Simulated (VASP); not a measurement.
**LiBr in VASP 6.6.1, single-point calculation**

INCAR

```
SIGMA = 0.02
LCHARG = .FALSE.
IBRION = -1
NELM = 120
PREC = Accurate
NSW = 0
ENCUT = 400
GGA = PE
ISIF = 2
EDIFF = 0.0001
LREAL = .FALSE.
LASPH = .TRUE.
ISMEAR = -1
NBANDS = 17
LWAVE = .FALSE.
```

KPOINTS

```
KPOINTS created by Atomic Simulation Environment
0
Gamma
8 8 8
0 0 0
```

POSCAR

```
Li Br
 1.0000000000000000
     0.0000000000000000    2.6984715710999998    2.7719354063999999
     2.6984715710999998    0.0000000000000000    2.7719354063999999
     2.6984715710999998    2.6984715710999998    0.0000000000000000
 Li  Br
   1   1
Cartesian
  0.0000000000000000  0.0000000000000000  0.0000000000000000
  2.6984715710999998  2.6984715710999998  2.7719354063999999
```

The recommended PBE PAW datasets give the neutral cell 10 valence electrons.

Command

```
mpirun -np 1 vasp_std
```

OSZICAR

```
N       E                     dE             d eps       ncg     rms          rms(c)
DAV:   1     0.332877662641E+02    0.33288E+02   -0.29620E+03  2006   0.435E+02
DAV:   2    -0.482752507107E+01   -0.38115E+02   -0.36374E+02  2682   0.101E+02
DAV:   3    -0.667783268726E+01   -0.18503E+01   -0.18448E+01  2619   0.212E+01
DAV:   4    -0.671151738436E+01   -0.33685E-01   -0.33671E-01  2711   0.283E+00
DAV:   5    -0.671215644600E+01   -0.63906E-03   -0.63894E-03  2676   0.315E-01    0.206E+00
DAV:   6    -0.667615864031E+01    0.35998E-01   -0.48973E-02  2643   0.832E-01    0.126E+00
DAV:   7    -0.668032326156E+01   -0.41646E-02   -0.33965E-02  2904   0.724E-01    0.445E-01
DAV:   8    -0.668251658584E+01   -0.21933E-02   -0.36061E-03  2356   0.273E-01    0.709E-02
DAV:   9    -0.668249204698E+01    0.24539E-04   -0.13120E-04  2601   0.560E-02
   1 F= -.66824920E+01 E0= -.66824920E+01  d E =-.105551E-14
```

From OUTCAR

```
k-points           NKPTS =     59   k-points in BZ     NKDIM =     59   number of bands    NBANDS=     17

   NELECT =      10.0000    total number of electrons

   dimension x,y,z NGX =    28 NGY =   28 NGZ =   28
   dimension x,y,z NGXF=    56 NGYF=   56 NGZF=   56

  energy-cutoff  :      400.00
  volume of cell :       40.37
      direct lattice vectors                 reciprocal lattice vectors
     0.000000000  2.698471571  2.771935406    -0.185290075  0.185290075  0.180379384
     2.698471571  0.000000000  2.771935406     0.185290075 -0.185290075  0.180379384
     2.698471571  2.698471571  0.000000000     0.185290075  0.185290075 -0.180379384

 k-points in reciprocal lattice and weights: KPOINTS created by Atomic Simulation Env
   0.00000000  0.00000000  0.00000000       0.002
   0.12500000 -0.00000000  0.00000000       0.016
   0.25000000 -0.00000000  0.00000000       0.016
   0.37500000 -0.00000000  0.00000000       0.016
   0.50000000 -0.00000000  0.00000000       0.008
   0.12500000  0.12500000  0.00000000       0.004
   0.25000000  0.12500000  0.00000000       0.016
   0.37500000  0.12500000  0.00000000       0.016
   ...

 E-fermi :   1.1700

 k-point     1 :       0.0000    0.0000    0.0000
  band No.  band energies     occupation
      1     -43.9063      2.00000
      2     -12.9964      2.00000
      3       0.5117      2.00000
      4       0.5117      2.00000
      5       0.5863      2.00000
      6       5.7197      0.00000
      7      10.9124      0.00000
      8      11.1317      0.00000
      9      11.1317      0.00000
     10      12.5639      0.00000
     11      13.0811      0.00000
     12      13.0814      0.00000
     13      13.5937      0.00000
     14      14.0392      0.00000
     15      14.5295      0.00000
     16      23.7645      0.00000
     17      30.4082      0.00000

 k-point     2 :       0.1250   -0.0000    0.0000
  band No.  band energies     occupation
      1     -43.9060      2.00000
      2     -12.9287      2.00000
      3      -0.0671      2.00000
      4       0.4772      2.00000
      5       0.5090      2.00000
      6       6.2326      0.00000
      7      10.3277      0.00000
      8      10.7605      0.00000
      9      11.0306      0.00000
     10      11.9413      0.00000
     11      12.0804      0.00000
     12      13.3083      0.00000
     13      15.5151      0.00000
     14      15.9599      0.00000
     15      16.0101      0.00000
     16      23.3914      0.00000
     17      27.4342      0.00000

 k-point     3 :       0.2500   -0.0000    0.0000
  band No.  band energies     occupation
      1     -43.9056      2.00000
      2     -12.7571      2.00000
      3      -1.1946      2.00000
      4       0.3829      2.00000
      5       0.3993      2.00000
      6       6.6237      0.00000
      7       9.6205      0.00000
      8       9.8875      0.00000
      9      10.4624      0.00000
     10      12.9507      0.00000
     11      12.9538      0.00000
     12      13.7650      0.00000
     13      18.2296      0.00000
     14      18.8214      0.00000
     15      19.0880      0.00000
     16      21.5812      0.00000
     17      23.9243      0.00000

 ...

  Total        0.1169214      0.1169214     -0.1016373      0.0000000     -0.0000000     -0.0000000
  in kB        4.6404028      4.6404028     -4.0338050      0.0000000     -0.0000000     -0.0000000
  external PRESSURE =       1.7490002 kB  Pullay stress =       0.0000000 kB

 POSITION                                       TOTAL-FORCE (eV/Angst)
 -----------------------------------------------------------------------------------
      0.00000      0.00000      0.00000        -0.000000      0.000000     -0.000000
      2.69847      2.69847      2.77194         0.000000     -0.000000      0.000000
 -----------------------------------------------------------------------------------
    total drift:                                0.000000      0.000000      0.000000

  FREE ENERGIE OF THE ION-ELECTRON SYSTEM (eV)
  ---------------------------------------------------
  free  energy   TOTEN  =        -6.6824920470 eV

  energy  without entropy=       -6.6824920470  energy(sigma->0) =       -6.68249205
```

It converged. Results: gap between bands v and c on the k mesh 5.13 eV; least direct gap on the k mesh 5.13 eV; pressure 0.2 GPa. Band v is the last that the valence electrons fill when counted band by band, and c is the next.

These settings aren't sound, so the numbers aren't properties of the crystal.

On sound settings PBE gives a gap of 5.04 eV on its mesh and a pressure of 1.0 GPa for the intended cell.

The run took about 16 s on one core of a shared host (Intel Xeon Platinum 8488C) and held 0.16 GiB at most.
